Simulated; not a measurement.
La interstitial in LaBr2

Level of theory: PBE, no spin polarisation, scalar-relativistic; plane waves to 420 eV (PAW set soft_2), k-mesh 3×3×2 shifted by half a step.

The relaxed host crystal (no gap at this level of theory):

```
La Br
1.0
     4.14884    0.00000    0.00000
    -2.07442    3.59300    0.00000
     0.00000    0.00000   15.40988
La Br
2 4
Direct
  0.33333 0.66667 0.25000
  0.66667 0.33333 0.75000
  0.33333 0.66667 0.62661
  0.66667 0.33333 0.12661
  0.66667 0.33333 0.37339
  0.33333 0.66667 0.87339
```

Supercell of 24 atoms, rows of the matrix [[2,2,0],[0,-2,0],[0,0,-1]] times the cell vectors; La interstitial at (0.000, 0.000, 0.000) in fractions of the cell above. Atoms are relaxed at the host's cell, from a start shaken by 0.05 Å near the defect.

Distances from the added La (Å), by shell of the perfect crystal:

```csv
shell,perfect crystal,"relaxed, charge 0"
6 Br,3.09,3.02
```

```json
{"charge": "0", "gap of the cell on the mesh (eV)": "0.00"}
```

No formation energy is given, since most atoms moved, so the host may distort by itself.

Caveats: most atoms moved far, the host may distort by itself; small supercell, so energies and levels can be off by tenths of an eV; one random start near the defect, so other minima are possible.

The added La draws the six surrounding Br inward, from 3.09 to 3.02 Å. The site lies between Br layers that are otherwise held together mainly by weak interlayer forces, and an electropositive La there can bind to both sides. The contraction suggests that the unrelaxed pocket is slightly too wide for La–Br bonding, with Coulomb attraction between cationic La and bromide the likely driving force.

The metallic host follows from electron counting: La(II) keeps one 5d electron, which half-fills a band in each trigonal-prismatic layer. Without spin polarisation, exchange splitting cannot separate occupied from empty 5d states, so the missing gap is no evidence against the magnetic semiconducting state expected for LaBr2 layers. The interstitial brings further valence electrons, which probably enter La 5d-derived states, but the zero gap of the defect cell does not show whether they spread through the host or stay near the added atom. The result therefore supports local La–Br bonding, but not an assignment of the interstitial as a shallow or deep donor.

Wall times, where recorded: PBE cell relaxation (2 runs, 6 atoms), 4.6 to 6.4 s each; PBE single point (24 atoms), 5.9 s; PBE relaxation (25 atoms), 4.3 min. They ran on 8 threads of Arm Neoverse V2. Launch command: `dft run input.yaml --threads 8 --pin off --max-ram 14336MiB --backend cpu --events-out ev --progress --plain --runs-dir out`. The times give a sense of scale, and aren't a controlled comparison. The machines were shared, and the program was a development build.
